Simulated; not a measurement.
# AlPd2: from a guess to a relaxed structure, part 2 of 2

Where does this trial cell of AlPd2 go when cell and atoms are let free?

DFT PBE, scalar-relativistic, plane waves, PAW. Earlier steps stand in the parts before.

## (4) Spin check on a coarse mesh

input.yaml reads:

```yaml
crystal:
  lattice:
    - [5.3372483372, 0.0, 0.0]
    - [0.0, 5.3372483372, 0.0]
    - [0.0, 0.0, 3.9389994198]
  atoms:
    - { symbol: Al, position: [0.0, 0.0, 0.0] }
    - { symbol: Al, position: [0.5, 0.5, 0.5] }
    - { symbol: Pd, position: [0.3121393638, 0.3121393638, 0.0], spin: 1.0 }
    - { symbol: Pd, position: [0.1878606362, 0.8121393638, 0.5], spin: 1.0 }
    - { symbol: Pd, position: [0.6878606362, 0.6878606362, 0.0], spin: 1.0 }
    - { symbol: Pd, position: [0.8121393638, 0.1878606362, 0.5], spin: 1.0 }
basis:
  ecutwfc: 420
kpoints:
  mp_grid: { grid: [4, 4, 4] }
hamiltonian:
  xc: pbe
scf:
  occupations: { method: gaussian, width: 0.1 }
  lower_state_search: "off"
output:
  forces: true
  stress: true
  eigenvalues: true
  populations: true
magnetization:
  spin_polarized: true
```

The run is started by

```
> dft run input.yaml --threads 1 --pin off --max-ram 2560MiB --backend cpu --events-out ev --progress --plain --runs-dir out
```

Output (excerpt; [...] marks lines left out):

```text
[...]
SCF converged after 14 iterations
Magnetization: 0.0000 μB (39.0000 up, 39.0000 down)
Absolute magnetization: 0.0000 μB (∫|ρ↑−ρ↓|, with the PAW one-centre terms)
Spin contamination: 0.0000 ħ² per cell (⟨S²⟩ above its minimum at these occupations)
Per-site moments (μB) at R_I (Å): [(4.943285342957227e-7, 0.9718626729452767), (4.943285344761763e-7, 0.9718626729452767), (-5.622849105105383e-7, 0.971862672945277), (-5.622849103443622e-7, 0.9718626729452767), (-5.622849105718654e-7, 0.9718626729452767), (-5.622849105424134e-7, [...]
Free energy (F): -28967.475320 eV
[...]
E sigma→0 (E₀):  -28967.472073 eV
Entropy (-TS):   -0.006493 eV (-1.082 meV/atom)
Fermi energy:    11.606131 eV
[...]
--- Forces (eV/Å), atoms counted from 1 ---
  atom   1  Al     0.00000000     0.00000000     0.00000000
  atom   2  Al     0.00000000    -0.00000000     0.00000000
  atom   3  Pd    -0.02903134    -0.02903134     0.00000000
  atom   4  Pd     0.02903134    -0.02903134     0.00000000
  atom   5  Pd     0.02903134     0.02903134     0.00000000
  atom   6  Pd    -0.02903134     0.02903134     0.00000000
[...]
--- Stress (GPa, compression-positive) ---
        0.802710       0.000000       0.000000
        0.000000       0.802710       0.000000
        0.000000       0.000000      -1.522717
  P = ⅓ Tr σ = 0.0276 GPa (0.276 kbar)
--- Band table (eV; the first three rows and the last of 36) ---
[...]
--- Löwdin populations: 6 sites ---
  site symbol       q [e]    m [muB]
     0     Al      3.9418     0.0000
     1     Al      3.9418     0.0000
     2     Pd     17.4287    -0.0000
     3     Pd     17.4287    -0.0000
     4     Pd     17.4287    -0.0000
     5     Pd     17.4287    -0.0000
  spilling = 0.005149 (of n_electrons = 78.000000)
```

It took 17 s on 1 thread of Intel Xeon Platinum 8259CL at 2.50GHz (Skylake/Cascade Lake), shared host; peak memory 0.48 GiB.

Site by site:

```tsv
atom	Löwdin electrons
Al1	3.94
Al2	3.94
Pd3	17.43
Pd4	17.43
Pd5	17.43
Pd6	17.43
```

The Löwdin counts miss 0.40 of the 78 electrons, which the atomic orbitals do not span, so they are no charges.

The same cell is solved with trial moments on Pd. The largest site moment that stays is 0.00 μB and the cell's total 0.00 μB. The workflow keeps spin only above 0.25 μB on a site, so the next run goes without spin.

## (5) Final relaxation

The end of the coarse run is made exact in the group found at a tolerance of 0.06 Å and reduced to its primitive cell.

input.yaml reads:

```yaml
crystal:
  lattice:
    - [5.3372483372, 0.0, 0.0]
    - [0.0, 5.3372483372, 0.0]
    - [0.0, 0.0, 3.9389994198]
  atoms:
    - { symbol: Al, position: [0.0, 0.0, 0.0] }
    - { symbol: Al, position: [0.5, 0.5, 0.5] }
    - { symbol: Pd, position: [0.3121393638, 0.3121393638, 0.0] }
    - { symbol: Pd, position: [0.1878606362, 0.8121393638, 0.5] }
    - { symbol: Pd, position: [0.6878606362, 0.6878606362, 0.0] }
    - { symbol: Pd, position: [0.8121393638, 0.1878606362, 0.5] }
basis:
  ecutwfc: 420
kpoints:
  mp_grid: { grid: [8, 8, 10] }
hamiltonian:
  xc: pbe
scf:
  occupations: { method: gaussian, width: 0.1 }
output:
  forces: true
  stress: true
  eigenvalues: true
  write_density: true
  write_potential: true
  elf: true
  volumetric_format: npy
relax:
  adjacent_minimum: "off"
  f_tol: 0.01
  max_steps: 80
  cell: { stress_tol: 0.05 }
```

The run is started by

```
> dft run input.yaml --threads 1 --pin off --max-ram 2560MiB --backend cpu --events-out ev --progress --plain --runs-dir out
```

Output (excerpt; [...] marks lines left out):

```text
Warning: RAYON_NUM_THREADS=1 ignored (pool sized by the plan → 1); use --threads N
[...]
Pseudopotentials: kind: paw
Pseudopotential: Al, paw, valence charge 3, recommended cutoff 420 eV (normal), Al.paw
Pseudopotential: Pd, paw, valence charge 18, recommended cutoff 420 eV (normal), Pd.paw
Functional definition: PBE
[...]
Crystal: 6 atoms, lattice volume = 112.207 Å³
Basis set: ecut = 420 eV, 2173 PW (Γ), exchange–correlation on 72×72×54 points (8 copies of the dense FFT grid, shifted against one another)
Bands: 47, of which v1, the nominal top of the filled ones, is band 39 counted from 1 (38 counted from 0)
Symmetry: 16 space group operations
Space group: P42/mnm (ITA 136), of the structure as read, at distance tolerance 4.8e-5 Å
k-points: 90 of 640
[...]
SCF iter   1: F=—  HF=-28967.451463 eV  |F-HF|=—  |Δ(HF+E_count)|=         —  Δρ=2.89e-3  dr2=6.01e-3  ethr=1.77e-3  ⟨swp⟩=5.9  Hψ=16288  notcnv=0  defer=16
[...]
        0.000000       0.045964       0.000000
        0.000000       0.000000       0.044515
  P = ⅓ Tr σ = 0.0455 GPa (0.455 kbar)
--- Band table (eV; the first three rows and the last of 90) ---
[...]
--- Relaxed structure (2 steps of the walk, 2 accepted, 1 SCFs on fresh bases) ---
  F+E_penalty+E_count = -28967.45273287 eV   max|allowed force component| = 3.423e-3 eV/Å   (the final SCF, on the basis selected at the relaxed cell)
  cell:  # Å, volume = 112.3631 Å³
    - [5.3389056667337735, 1.3319798887148564e-35, 0.0]
    - [1.3319798887148564e-35, 5.3389056667337735, 0.0]
    - [0.0, 0.0, 3.942024670921803]
  atoms:
    - { symbol: Al, position: [-6.771293020842121e-21, 6.76588087640028e-36, 0.0] }
    - { symbol: Al, position: [0.5, 0.5, 0.5000000000000001] }
    - { symbol: Pd, position: [0.31229092307704787, 0.31229092307704787, 0.0] }
    - { symbol: Pd, position: [0.18770907692295208, 0.8122909230770478, 0.5000000000000001] }
    - { symbol: Pd, position: [0.6877090769229521, 0.6877090769229521, 0.0] }
    - { symbol: Pd, position: [0.8122909230770478, 0.18770907692295208, 0.5000000000000001] }
```

Run time: 83 s. Hardware: 1 thread of Intel Xeon Platinum 8259CL at 2.50GHz (Skylake/Cascade Lake), shared host; peak memory 0.64 GiB.

The steps of the relaxation:

```csv
step,energy from step 1 (eV/cell),largest force component (eV/Å),pressure (GPa),volume (Å³)
1,0.0000,0.0113,0.16,112.21
2,-0.0001,0.0034,0.05,112.36
3,-0.0001,0.0034,0.05,112.36
```

Step 1 is the start. Step 3 repeats the geometry before it on a plane-wave basis chosen anew for that cell, so its energy need not be comparable with the rows above.

|  | before | after | change |
| --- | --- | --- | --- |
| a (Å) | 5.337 | 5.339 | 0.0 % |
| b (Å) | 5.337 | 5.339 | 0.0 % |
| c (Å) | 3.939 | 3.942 | +0.1 % |
| volume (Å³/atom) | 18.70 | 18.73 | +0.1 % |
| shortest distance (Å) | 2.356 | 2.358 | +0.1 % |
| space group (0.01 Å) | P4_2/mnm | P4_2/mnm | same |

The run keeps the 16 symmetry operations of the start, so it could not have lowered the symmetry.

Density in a lattice plane of the grid's cell (edges 5.34 and 5.34 Å, at 0.000 of the third edge), which holds Al and Pd.

Ten even steps from ' ' (0.05 e/Å³) to '@' (13.62 e/Å³):
```
                                                
                                                
                                                
                            ..::====::..        
                          ..--**%%%%**--..      
                          ..==%%@@@@%%==..      
                          ..==##@@@@##==..      
                            ::==****==::        
                              ..::::..          
                                                
            ..::::..                            
          ::==****==::                          
        ..==##@@@@##==..                        
        ..==%%@@@@%%==..                        
        ..--**%%%%**--..                        
          ..::====::..                          
                                                
                                                
                                                
                                                
```
Columns run along the first of these edges and rows up along the second, over one cell in 24 and 20 even steps from the bottom left corner. Atoms in the plane (fractional): Al at (1.00, 0.00), Pd at (0.31, 0.31), Pd at (0.69, 0.69).

ELF in the same plane.

Ten even steps from ' ' (0.04) to '@' (0.54):
```
..    --####**==--::..........::--==**%%%%++..  
  ..::++####++--::........::::--====++**%%%%++..
++++**####++==--::......::--==**####****##%%@@##
%%%%##**++==--::....::::--++%%@@@@@@@@%%****##%%
****++==--::::::::::::::==##@@@@####%%@@##++++**
====----::::::::::::::--++%%@@##====##@@%%++====
::::::::....::::::::::::==##@@%%****%%@@%%++--::
............::::::--------++%%@@@@@@@@@@**--::::
........::::::::::::--------++##%%@@%%**==::::..
......::::--==++====----------====++==--::::....
....::::==**%%@@%%##++--------::::::::::::......
..::::--**@@@@@@@@@@%%++--------::::::..........
::::--++%%@@%%****%%@@##==::::::::::::....::::::
======++%%@@##====##@@%%++--::::::::::::::----==
****++++##@@%%####@@@@##==::::::::::::::--==++**
%%%%##****%%@@@@@@@@%%++--::::....::--==++**##%%
++##@@%%##****####**==--::......::--==++####**++
  ..++%%%%**++====--::::........::--++####++::..
..  ..++%%%%**==--::..........::--==**####--    
==::  ::##%%**==--::..........::--==**%%##::  ::
```
Columns run along the first of these edges and rows up along the second, over one cell in 24 and 20 even steps from the bottom left corner. Atoms in the plane (fractional): Al at (1.00, 0.00), Pd at (0.31, 0.31), Pd at (0.69, 0.69).

Both are smooth fields of the valence electrons: close to the nuclei they are not physical.

Outside the cores ELF peaks at 0.56 on the Al–Pd line, 1.0 Å from Al; 0.52 beside Al, off the lines to its neighbours, 1.0 Å from Al.

## (6) Changing settings: occupations.width 0.15, preconditioner kerker_dos

input.yaml reads:

```yaml
crystal:
  lattice:
    - [5.3389056667, 0.0, 0.0]
    - [0.0, 5.3389056667, 0.0]
    - [0.0, 0.0, 3.9420246709]
  atoms:
    - { symbol: Al, position: [0.0, 0.0, 0.0] }
    - { symbol: Al, position: [0.5, 0.5, 0.5] }
    - { symbol: Pd, position: [0.3122909231, 0.3122909231, 0.0] }
    - { symbol: Pd, position: [0.1877090769, 0.8122909231, 0.5] }
    - { symbol: Pd, position: [0.6877090769, 0.6877090769, 0.0] }
    - { symbol: Pd, position: [0.8122909231, 0.1877090769, 0.5] }
basis:
  ecutwfc: 420
kpoints:
  mp_grid: { grid: [8, 8, 10] }
hamiltonian:
  xc: pbe
scf:
  occupations: { method: gaussian, width: 0.15 }
  mixing: { preconditioner: kerker_dos }
output:
  forces: true
  eigenvalues: true
  stress: true
```

The run is started by

```
> dft run input.yaml --threads 1 --pin off --max-ram 2560MiB --backend cpu --events-out ev --progress --plain --runs-dir out
```

Output (excerpt; [...] marks lines left out):

```text
Warning: RAYON_NUM_THREADS=1 ignored (pool sized by the plan → 1); use --threads N
[...]
Pseudopotentials: kind: paw
Pseudopotential: Al, paw, valence charge 3, recommended cutoff 420 eV (normal), Al.paw
Pseudopotential: Pd, paw, valence charge 18, recommended cutoff 420 eV (normal), Pd.paw
Functional definition: PBE
[...]
Crystal: 6 atoms, lattice volume = 112.363 Å³
Basis set: ecut = 420 eV, 2173 PW (Γ), exchange–correlation on 72×72×54 points (8 copies of the dense FFT grid, shifted against one another)
Bands: 47, of which v1, the nominal top of the filled ones, is band 39 counted from 1 (38 counted from 0)
Symmetry: 16 space group operations
Space group: P42/mnm (ITA 136), of the structure as read, at distance tolerance 4.8e-5 Å
k-points: 90 of 640
[...]
SCF iter   1: F=—  HF=-28967.458513 eV  |F-HF|=—  |Δ(HF+E_count)|=         —  Δρ=2.89e-3  dr2=6.06e-3  ethr=1.77e-3  ⟨swp⟩=6.0  Hψ=16237  notcnv=0  defer=9
[...]
SCF iter   7: F=-28967.459659 eV  HF=-28967.459659 eV  |F-HF|=6.00e-10  |Δ(HF+E_count)|=   4.52e-8  Δρ=1.50e-6  dr2=2.40e-9  ethr=1.28e-10  ⟨swp⟩=8.5  Hψ=15933  notcnv=0
[...]
SCF converged after 7 iterations
Free energy (F): -28967.459659 eV
[...]
E sigma→0 (E₀):  -28967.447352 eV
Entropy (-TS):   -0.024614 eV (-4.102 meV/atom)
Fermi energy:    11.650669 eV
[...]
--- Forces (eV/Å), atoms counted from 1 ---
  atom   1  Al     0.00000000     0.00000000     0.00000000
  atom   2  Al     0.00000000    -0.00000000     0.00000000
  atom   3  Pd     0.00370080     0.00370080     0.00000000
  atom   4  Pd    -0.00370080     0.00370080     0.00000000
  atom   5  Pd    -0.00370080    -0.00370080     0.00000000
  atom   6  Pd     0.00370080    -0.00370080     0.00000000
[...]
--- Stress (GPa, compression-positive) ---
        0.049127       0.000000       0.000000
        0.000000       0.049127       0.000000
        0.000000       0.000000       0.051040
  P = ⅓ Tr σ = 0.0498 GPa (0.498 kbar)
--- Band table (eV; the first three rows and the last of 90) ---
[...]
```

It took 20 s on 1 thread of Intel Xeon Platinum 8259CL at 2.50GHz (Skylake/Cascade Lake), shared host; peak memory 0.6 GiB.

```tsv
run	ending	energy change	pressure (GPa)	gap (eV)	force (eV/Å)	cycles	time
step 5	converged	0	0.0	0.00	0.00	-	83 s
variant	converged	0.0 meV/atom (σ→0)	0.0	0.00	0.01	7	20 s
```

Changing the smearing and mixing leaves the energy as it was (0.0 meV/atom).

## (7) Results

This closing draws on all 2 parts. Changes of volume or cell count from the first structure of part 1.

```
                              quantity                                                                      value
symmetry at the end (tolerance 0.05 Å)                                             space group P4_2/mnm (No. 136)
                     conventional cell  a = 5.339 Å, b = 5.339 Å, c = 3.942 Å, α = 90.00°, β = 90.00°, γ = 90.00°
                                volume                                                              18.73 Å³/atom
              energy over the elements                                                              -0.17 eV/atom
                       gap on the mesh                                                               none (metal)
```

**Reading.** The space group P4_2/mnm (No. 136) is kept, and the volume per atom grows by 23.1 % from the first guess. It lies below the elements, which doesn't yet make it stable: competing phases were not computed in this session. No finished test with a distortion of lower symmetry is shown, so the end may be a saddle point. Other magnetic orders were not searched.
